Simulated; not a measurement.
Theory: DFT PBE, scalar-relativistic, plane waves, PAW. All cells share a 420 eV cutoff and Γ-centred k meshes spaced at most about 0.3 Å⁻¹ (about 0.25 or finer for metals, 2π included). Collinear spin in cells that started with moments and kept them past the coarse steps, no spin elsewhere.

Temperature and zero-point effects are left out. All come from trial cells, and lower structures may exist.

**Question.** Which of these relaxed structures of ScS is the lowest in energy?
A.

Space group Pm-3m (No. 221). a = 3.237 Å, b = 3.237 Å, c = 3.237 Å, α = 90.00°, β = 90.00°, γ = 90.00°
| atom | site | symmetry | x | y | z |
| --- | --- | --- | --- | --- | --- |
| Sc | 1a | m-3m | 0.0000 | 0.0000 | 0.0000 |
| S | 1b | m-3m | 0.5000 | 0.5000 | 0.5000 |

B.

Space group F-43m (No. 216). a = 5.760 Å, b = 5.760 Å, c = 5.760 Å, α = 90.00°, β = 90.00°, γ = 90.00°
```
atom  site  symmetry       x       y       z
  Sc    4a      -43m  0.0000  0.0000  0.0000
   S    4d      -43m  0.2500  0.2500  0.7500
```

**Answer.** B. It has the zinc blende type, space group F-43m (No. 216); the next, A, with the caesium chloride type, space group Pm-3m (No. 221), lies 47 meV/atom higher. Largest moments: B no spin, A 0.4 μB. Counting S atoms around Sc (those within 1.25 times the shortest such distance or 1.15 times the sum of covalent radii), the lowest has Sc 4 and the next has Sc 8.

In F-43m an odd number of electrons in the primitive cell allows no gap without spin; a larger cell or a magnetic state could open one. Another magnetic order may lie lower. Cells relaxed within their symmetry can be saddle points. The part of the Crystallography Open Database at hand lists ScS in space group No. 225, which no cell shown has. Some types were kept out of the candidates beforehand, so the set may lack a known form.

Run times: of two of the runs behind this (PBE cell relaxation; inputs of 2 atoms), the shorter took 36 s of wall time and the longer 53 s, on one thread of Arm Neoverse V1. Launch command: `dft run input.yaml --threads 1 --pin off --max-ram 2560MiB --backend cpu --events-out ev --progress --plain --runs-dir out`. The hosts were shared with other jobs. The program was a development build.
